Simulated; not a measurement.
Runs of the program on TiS. The structure is hexagonal, space group P-6m2 (No. 187). Conventional cell: a = 3.609 Å, b = 3.609 Å, c = 3.522 Å, α = 90.00°, β = 90.00°, γ = 120.00°. Ti (site symmetry -6m2) has 6 S at 2.73 Å as nearest neighbours. S (site symmetry -6m2) is surrounded by 6 Ti at 2.73 Å. The cell comes from a database or a generator and needn't be the stable form of this composition.

```csv
task,level,cell,cutoff (eV),gap on the mesh (eV),pressure (GPa),relaxed volume (Å³/atom)
single point,r2SCAN50,as given,500,2.28,(b),-
single point,r2SCAN0,as given,500,none,-25.6,-
relaxation of cell and atoms,HSEsol,relaxed,420,none,0.0,14.15
relaxation of cell and atoms,HF,relaxed,420,(c),0.0,20.90
single point,r2SCANh,as given,500,none,-24.0,-
single point,HF,as given,420,8.17,(a),-
```

Alike in all rows: potentials or basis built-in PAW; no spin polarisation; k mesh 5 × 5 × 4; smearing fermi-dirac 0.05 eV; the mesh is coarse, so values aren't converged.

Problem. Estimate the missing entries.

Solution. (a) 2.2; (b) -19.2; (c) 8.18.

Caveats: all runs use coarse meshes; the PAW data sets come from PBE, with cores solved anew for the run's functional, which leaves a small shift of forces and pressure; the thresholds are loose for stress (some runs); odd divisions of the mesh miss points on the zone boundary, where band edges often lie, so the gap on the mesh can be too wide (some runs); so large a pressure means that the cell lies far from this level's equilibrium, or that cutoff or potentials fall short (some runs); the plane-wave basis is chosen anew once the cell has moved, so the energies of steps on either side of that aren't comparable (some runs); the volume moved by over 15 % (some runs).

A k mesh can miss the band edges.

A gap of «none» marks a metal or a gap under the smearing width.

Cost: 6 timed runs behind this (inputs of 2 atoms) needed 43 s to 3.5 min of wall time each (median 92 s), on 2 threads of AMD EPYC 7571 or AMD EPYC 7R13 (Zen 3), plus one NVIDIA H100 GPU for 5 of the runs. For example: r2SCANh single point, 43 s on one NVIDIA H100 GPU, with 2 threads; HF single point, 67 s on one NVIDIA H100 GPU, with 2 threads; r2SCAN50 single point, 2 min on one NVIDIA H100 GPU, with 2 threads; HF cell relaxation, 3.5 min on 2 threads. Each time covers all that its run computed. The hosts were shared, and the program was a development build.
